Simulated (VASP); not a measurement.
# Fe (P6_3/mmc) in VASP: further runs, part 2 of 2

VASP 6.6.1. The steps go on from the part before.

## (4) Single point, revPBE

Input file INCAR:

```
PREC = Accurate
ENCUT = 520
EDIFF = 1E-6
ISMEAR = -1
SIGMA = 0.1
LREAL = False
LASPH = True
NELM = 60
ALGO = Fast
ISIF = 2
LWAVE = False
LCHARG = False
GGA = RE
NBANDS = 15
```

Input file KPOINTS:

```
Automatic mesh
0
Gamma
  16 16 9
```

Input file POSCAR:

```
Fe
1.0
    2.4739776775      0.0000000000      0.0000000000
   -1.2369888388      2.1425275171      0.0000000000
    0.0000000000      0.0000000000      3.9125644607
Fe
2
Direct
    0.3333333333      0.6666666667      0.2500000000
    0.6666666667      0.3333333333      0.7500000000
```

Potentials or basis: VASP PAW PBE potentials, release 64 (Fe).

Run with:

```bash
cat potpaw_PBE.64/Fe/POTCAR > POTCAR
mpirun -np 1 vasp_std > vasp.out
```

OUTCAR:

```text
PREC = Accurate
   ENCUT = 520
   EDIFF = 1E-6
   ISMEAR = -1
   LREAL = False
   LASPH = True
   NELM = 60
   ISIF = 2
   GGA = RE

 ion  position               nearest neighbor table
   1  0.333  0.667  0.250-   2 2.42   2 2.42   2 2.42   2 2.42   2 2.42   2 2.42
   2  0.667  0.333  0.750-   1 2.42   1 2.42   1 2.42   1 2.42   1 2.42   1 2.42

  LATTYP: Found a hexagonal cell.
 ALAT       =     2.4739776775
 C/A-ratio  =     1.5814873741

  Lattice vectors:

[... 620 lines left out ...]
 [... further k-points ...]

------------------------ aborting loop because EDIFF is reached ----------------------------------------

  FORCE on cell =-STRESS in cart. coord.  units (eV):
  Direction    XX          YY          ZZ          XY          YZ          ZX
  --------------------------------------------------------------------------------------
  -------------------------------------------------------------------------------------
  Total       -0.0541352     -0.0541352     -0.0705086      0.0000000     -0.0000000     -0.0000000
  in kB       -4.1822173     -4.1822173     -5.4471430      0.0000000     -0.0000000     -0.0000000
  external PRESSURE =      -4.6038592 kB  Pullay stress =       0.0000000 kB

 VOLUME and BASIS-vectors are now :
 -----------------------------------------------------------------------------
  energy-cutoff  :      520.00
  volume of cell :       20.74
      direct lattice vectors                 reciprocal lattice vectors
     2.473977678  0.000000000  0.000000000     0.404207366  0.233369231  0.000000000
    -1.236988839  2.142527517  0.000000000     0.000000000  0.466738463  0.000000000
     0.000000000  0.000000000  3.912564461     0.000000000  0.000000000  0.255586843

 POSITION                                       TOTAL-FORCE (eV/Angst)
 -----------------------------------------------------------------------------------
     -0.00000      1.42835      0.97814         0.000000      0.000000      0.000000
      1.23699      0.71418      2.93442        -0.000000      0.000000      0.000000
 -----------------------------------------------------------------------------------
    total drift:                                0.000000     -0.000000     -0.000000

  FREE ENERGIE OF THE ION-ELECTRON SYSTEM (eV)
  ---------------------------------------------------
  free  energy   TOTEN  =       -15.4621613459 eV

  energy  without entropy=      -15.3739844564  energy(sigma->0) =      -15.41807290
```

OSZICAR:

```text
N       E                     dE             d eps       ncg     rms          rms(c)
DAV:   1     0.774205685031E+02    0.77421E+02   -0.72430E+03  4564   0.143E+03
DAV:   2    -0.165003221174E+02   -0.93921E+02   -0.83994E+02  4500   0.244E+02
DAV:   3    -0.185386540459E+02   -0.20383E+01   -0.19541E+01  5515   0.521E+01
DAV:   4    -0.185511559712E+02   -0.12502E-01   -0.12500E-01  5354   0.348E+00
DAV:   5    -0.185513172170E+02   -0.16125E-03   -0.16125E-03  5564   0.390E-01    0.166E+01
RMM:   6    -0.156418775835E+02    0.29094E+01   -0.12067E+01  4924   0.515E+01    0.327E+00
RMM:   7    -0.154953085130E+02    0.14657E+00   -0.10293E+00  4927   0.171E+01    0.149E+00
RMM:   8    -0.154717431402E+02    0.23565E-01   -0.11134E-01  5156   0.233E+00    0.333E-01
RMM:   9    -0.154630175046E+02    0.87256E-02   -0.24174E-02  4964   0.258E+00    0.335E-01
RMM:  10    -0.154622449590E+02    0.77255E-03   -0.77444E-03  5167   0.791E-01    0.126E-01
RMM:  11    -0.154621384103E+02    0.10655E-03   -0.14848E-03  5103   0.596E-01    0.169E-02
RMM:  12    -0.154621657522E+02   -0.27342E-04   -0.31126E-04  5134   0.132E-01    0.262E-02
RMM:  13    -0.154621613192E+02    0.44331E-05   -0.46274E-05  5038   0.104E-01    0.877E-03
RMM:  14    -0.154621613459E+02   -0.26751E-07   -0.99085E-06  4509   0.321E-02
   1 F= -.15462161E+02 E0= -.15418073E+02  d E =-.881769E-01
```

Run time: 31 s. Hardware: 1 thread of Intel Xeon Platinum 8559C (Emerald Rapids), shared host; peak memory 0.15 GiB.

What came out:

| Property | Result |
| --- | --- |
| Free energy | -15.4622 eV |
| Pressure | -0.5 GPa |
| Band gap on the k mesh | none (metal or under the smearing width) |

Caveat: the PAW data sets were made with another functional, which shifts forces and pressure a little; the run has no spin polarisation. Spin polarisation is off, so any magnetic state and its effect on volume and gap are missing.

## (5) Single point, revPBE

This run uses another cell than the first one, of 9.13 Å³/atom, 0.880 times its volume.

Input file INCAR:

```
PREC = Accurate ; ENCUT = 520
EDIFF = 1E-7 ; ISMEAR = -1
SIGMA = 0.1 ; LREAL = False
LASPH = True ; NELM = 80
ALGO = Normal ; ISIF = 2
LWAVE = False ; LCHARG = False
GGA = RE ; NBANDS = 15
```

Input file KPOINTS:

```
regular mesh
0
Gamma
  16 16 9
```

Input file POSCAR:

```
Fe
1.0
    2.3707731540      0.0000000000      0.0000000000
   -1.1853865770      2.0531497780      0.0000000000
    0.0000000000      0.0000000000      3.7493478098
Fe
2
Direct
    0.3333333333      0.6666666667      0.2500000000
    0.6666666667      0.3333333333      0.7500000000
```

Run with:

```bash
cat potpaw_PBE.64/Fe/POTCAR > POTCAR
mpirun -np 1 vasp_std > vasp.out
```

Wall time 39 s (1 thread of Intel Xeon Platinum 8559C (Emerald Rapids), shared host); peak memory 0.14 GiB.

Results (log left out):

```
Free energy            : -15.1524 eV
Pressure               : 45.8 GPa
Band gap on the k mesh : none (metal or under the smearing width)
```

Stress tensor (GPa, compression positive):
```
45.31  0.00  0.00
 0.00 45.31  0.00
 0.00  0.00 46.73
```

Levels at points of the mesh, in eV from the Fermi level:
| k point | band 6 | band 7 | band 8 | band 9 | band 10 | band 11 |
| --- | --- | --- | --- | --- | --- | --- |
| (0.00, 0.00, 0.00) | -1.39 | -1.39 | -0.98 | -0.98 | 0.60 | 0.83 |
| (0.50, 0.00, 0.00) | -1.76 | -1.23 | 0.97 | 1.23 | 1.27 | 3.08 |

Caveat: the pressure on the cell as given is tens of GPa; the PAW data sets were made with another functional, which shifts forces and pressure a little; the run has no spin polarisation. Spin polarisation is off, so any magnetic state and its effect on volume and gap are missing.

## (6) Overview

```tsv
cell	k mesh	gap on the mesh (eV)	pressure (GPa)
P6_3/mmc, 10.37 Å³/atom	24 × 24 × 13	none	-0.4
P6_3/mmc, 10.78 Å³/atom	16 × 16 × 9	none	-10.2
P6_3/mmc, 10.37 Å³/atom	16 × 16 × 9	none	-0.5
P6_3/mmc, 9.13 Å³/atom	16 × 16 × 9	none	45.8
```

Alike in all rows: task single point; level revPBE; potentials or basis VASP PAW PBE potentials, release 64 (Fe); no spin polarisation; cutoff (eV) 520; smearing fermi-dirac 0.1 eV.

Every run on the cell as given and a fine mesh finds a metal.

Caveats: the PAW data sets were made with another functional, which shifts forces and pressure a little; the run has no spin polarisation; the pressure on the cell as given is tens of GPa (some runs).

Total energies depend on the potentials used, so only differences within one code and one set of settings carry meaning.
